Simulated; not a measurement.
The calculation used DFT PBE, scalar-relativistic, plane waves, PAW. All cells share a 420 eV cutoff and Γ-centred k meshes spaced about 0.3 Å⁻¹ or finer (0.25 for metals, 2π included). No spin polarisation.

These are static total energies at zero pressure.

Compare these two cells of Be3ZnSe, each relaxed at this level.

A.

```xyz
10
Lattice="3.7968 0.0000 0.0000 0.0000 5.7618 0.0000 0.0000 0.0000 6.4458" Properties=species:S:1:pos:R:3 pbc="T T T"
Be    0.0000    1.1391    2.6593
Be    0.0000    4.6227    2.6593
Be    1.8984    1.7418    3.7865
Be    1.8984    4.0200    3.7865
Be    1.8984    0.0000    2.5666
Be    0.0000    2.8809    3.8792
Zn    0.0000    0.0000    0.5989
Zn    1.8984    2.8809    5.8469
Se    1.8984    0.0000    5.4539
Se    0.0000    2.8809    0.9919
```

B.

```xyz
10
Lattice="3.6622 0.0000 0.0000 -1.8311 3.1715 0.0000 0.0000 0.0000 11.9719" Properties=species:S:1:pos:R:3 pbc="T T T"
Be    1.8311    1.0572    1.0576
Be    1.8311    1.0572    5.7557
Be    1.8311    1.0572    8.2017
Be    0.0000    0.0000    4.2942
Be    0.0000    0.0000    8.7627
Be    0.0000    2.1144    7.6255
Zn    0.0000    0.0000    6.5675
Zn    0.0000    2.1144    9.8772
Se    1.8311    1.0572    3.3989
Se    0.0000    2.1144    0.3919
```

**Question.** Which form is favoured at zero pressure, and by what margin per atom?

**Answer.** B is lower, by 155 meV/atom. A has space group Pmmn (No. 59), 14.1 Å³/atom and no gap on its mesh; B has space group P3m1 (No. 156), 13.9 Å³/atom and no gap. Counting Be or Zn atoms around Se (for each partner element, those within 1.25 times its shortest distance or 1.15 times the sum of covalent radii, where it is the nearest in units of that sum or under 1.3; a slash parts the counts of unlike sites), A has Se 7 and B has Se 4/5. In A, around Be on a site of symmetry m lie 6 Be at 2.13–2.29 Å, 1 Zn at 2.35 Å and 1 Se at 2.41 Å; Zn is surrounded by 2 Be at 2.35 Å, 2 Se at 2.48 Å, 2 Be at 2.73 Å and 2 Se at 2.91 Å; around Se lie 2 Be at 2.41 Å, 2 Zn at 2.48 Å, 1 Be at 2.89 Å and 2 Zn at 2.91 Å; 1 more site not described. In B, Be on its first site has 4 Se at 2.22–2.34 Å; around Zn on its first site lie 8 Be at 2.20–2.36 Å and 3 Be at 2.67 Å; Se on its first site has 5 Be at 2.30–2.36 Å; 7 more sites not described. Both come from trial cells of a structure search.

With atoms moved at random, B came back. A had no clear such test and can be a saddle point.

Time and hardware: of two of the runs behind this (PBE cell relaxation; inputs of 10 atoms), the shorter took 3.9 min of wall time and the longer 7.8 min, on one thread of AMD EPYC 7R43 (Zen 3). Launch command: `dft run input.yaml --threads 1 --pin off --max-ram 2560MiB --backend cpu --events-out ev --progress --plain --runs-dir out`. The hosts were shared with other jobs. The program was a development build.
